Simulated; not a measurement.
Below is a relaxed structure of GaSe2. The cell was found from a structure generator's guess, not taken from experiment.

Theory: DFT PBE, scalar-relativistic, plane waves, PAW. Cutoff 420 eV, Γ-centred mesh, Gaussian smearing, no spin polarisation.

```cif
data_structure
_symmetry_space_group_name_H-M 'P 1'
_symmetry_Int_Tables_number 1
_cell_length_a 4.7216
_cell_length_b 4.7216
_cell_length_c 4.7216
_cell_angle_alpha 60.000
_cell_angle_beta 60.000
_cell_angle_gamma 60.000
_cell_volume 74.43
loop_
_atom_site_label
_atom_site_type_symbol
_atom_site_fract_x
_atom_site_fract_y
_atom_site_fract_z
_atom_site_occupancy
Ga1 Ga 0.50000 0.50000 0.50000 1
Se1 Se 0.00000 0.00000 0.00000 1
Se2 Se 0.75000 0.75000 0.75000 1
```

The zero of energy is the elements' standard structures at the same level; no fitted shifts are applied.

Q: Find its symmetry and describe it.

A: F-43m (No. 216). Conventional cell: a = 6.677 Å. Ga is surrounded by 4 Se at 2.89 Å and 6 Se at 3.34 Å; around Se on its first site lie 4 Se at 2.89 Å and 6 Ga at 3.34 Å; Se on its second site is surrounded by 4 Se at 2.89 Å and 4 Ga at 2.89 Å.

Q: What is its formation energy per atom?

A: +0.27 eV/atom. The separate elements lie lower, so it is unstable against them.

Q: Is it a metal?

A: Yes, bands cross the Fermi level on the 12×12×12 mesh.

The last run used a 12×12×12 mesh for its 3-atom cell and Gaussian smearing of 0.10 eV. An odd number of electrons in the primitive cell allows no gap without spin; a larger cell or a magnetic state could open one. The reference form of Se is held partly by dispersion forces, which this level lacks. Symmetry constrained the relaxation, so the result can be a saddle point. Another cell of GaSe2 relaxed alike, in P-3m1, lies 0.47 eV/atom lower, so this cell isn't the stable form at this level.

Wall-clock times with 3 atoms in the input, where recorded: PBE single point, 10 s; PBE cell relaxation (3 runs), 50 s to 13 min each. They ran on one thread of Intel Xeon at 2.5 GHz (Skylake/Cascade Lake). Launch command: `dft run input.yaml --threads 1 --pin off --max-ram 2560MiB --backend cpu --events-out ev --progress --plain --runs-dir out`. The times give a sense of scale, and aren't a controlled comparison. The hosts were shared, and the program was a development build.
